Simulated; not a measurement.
The computed numbers are results of PBEsol, scalar-relativistic (no spin polarisation) in a plane-wave PAW code at 420 eV, Γ-centred 8×8×8 mesh, 0.05 eV Gaussian smearing. The datasets are the program's generated set soft_2.

A crystal of composition XCl, relaxed at this level of theory, gives this pattern between 10° and 80°.

Cu Kα1 powder pattern (kinematic, no thermal factors).
```tsv
2θ (°)	relative intensity
22.87	19
32.56	100
40.17	7
46.72	17
52.63	9
58.11	34
68.22	11
72.99	4
77.65	15
```

Q: Which lattice and cell does the pattern come from?

A: Cubic, space group Pm-3m (No. 221), a = 3.885 Å, b = 3.885 Å, c = 3.885 Å, α = 90.00°, β = 90.00°, γ = 90.00°. The line positions fix the lattice at most, not the space group, and lines under 1 % of the strongest aren't listed; this is the group of the computed cell.

A compound XCl has these computed properties.

```yaml
Band_gap: 4.95 eV
Smallest_direct_gap: 5.03 eV
Formation_energy_from_the_elements_0_K_uncorrected: -1.96 eV/atom
Bulk_modulus_Birch–Murnaghan: 20 GPa
Pressure_derivative_B0′: 5.1
Shear_modulus_Hill: 11.6 GPa
Young's_modulus: 29 GPa
Poisson's_ratio: 0.26
Elastically_stable: yes
```

Sites: X on 1a, Cl on 1b.

Q: Which element is X?
A. Br
B. Sr
C. Rb
D. Y

A: C. X is Rb, so the compound is RbCl.

The compound is reported in the structure type of the start.

Semilocal functionals underestimate band gaps, commonly by a third or more.

Wall times with 2 atoms in the input, where recorded: PBEsol single point (5 runs), 0.68 to 2.4 s each; PBEsol elastic-constant run, 5.1 s. They ran on 4 threads (processor not recorded). Each time covers all that its run computed. The program was a development build.
